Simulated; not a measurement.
Computed with an electronic-structure code, DFT PBE, scalar-relativistic, plane waves, PAW. All cells share a 420 eV cutoff and Γ-centred k meshes spaced at most about 0.3 Å⁻¹ (about 0.25 or finer for metals, 2π included). No spin polarisation.

Temperature and zero-point effects are left out.

Compare these two cells of Y2TaN3, each relaxed at this level.

A.

```
Y Ta N
1.0
     3.31946    0.00000    0.00000
    -1.65973    2.87474    0.00000
     0.00000    0.00000    8.18312
Y Ta N
2 1 3
Direct
  0.33333 0.66667 0.67444
  0.66667 0.33333 0.32556
  0.00000 0.00000 0.00000
  0.00000 0.00000 0.50000
  0.33333 0.66667 0.14187
  0.66667 0.33333 0.85813
```

B.

```
Y Ta N
1.0
     3.54239    0.00000    0.00000
    -1.77120    3.06780    0.00000
     0.00000    0.00000    8.53678
Y Ta N
2 1 3
Direct
  0.33333 0.66667 0.33181
  0.33333 0.66667 0.66819
  0.66667 0.33333 0.00000
  0.66667 0.33333 0.50000
  0.00000 0.00000 0.00000
  0.00000 0.00000 0.50000
```

**Question.** Which is lower in energy, and by how much?

**Answer.** A is lower, by 1.35 eV/atom. A has Y and Ta ordered on rock salt sites, space group P-3m1 (No. 164), 13.0 Å³/atom and no gap on its mesh; B has space group P-6m2 (No. 187), 15.5 Å³/atom and no gap. Counting N atoms around Ta and Y (those within 1.25 times the shortest such distance or 1.15 times the sum of covalent radii, 1.27 where that leaves under three), A has Y 6, Ta 6 and B has Y 6, Ta 3. The denser one is the lower, and pressure would at first widen the difference. In A, around Y lie 6 N at 2.39–2.44 Å and 3 Ta at 3.28 Å; Ta has 6 N at 2.24 Å and 6 Y at 3.28 Å; N on a site of symmetry -3m has 6 Y at 2.39 Å; 1 more site not described. In B, Y is surrounded by 6 N at 2.50 Å, 1 Y at 2.87 Å, 3 N at 3.49 Å and 3 Ta at 3.49 Å; Ta has 3 N at 2.05 Å and 6 Y at 3.49 Å; N on its first site is surrounded by 3 N at 2.05 Å and 6 Y at 2.50 Å; 2 more sites not described. Both come from invented guesses.

These runs have no spin–orbit coupling, which can matter for Ta. Cells relaxed within their symmetry can be saddle points.
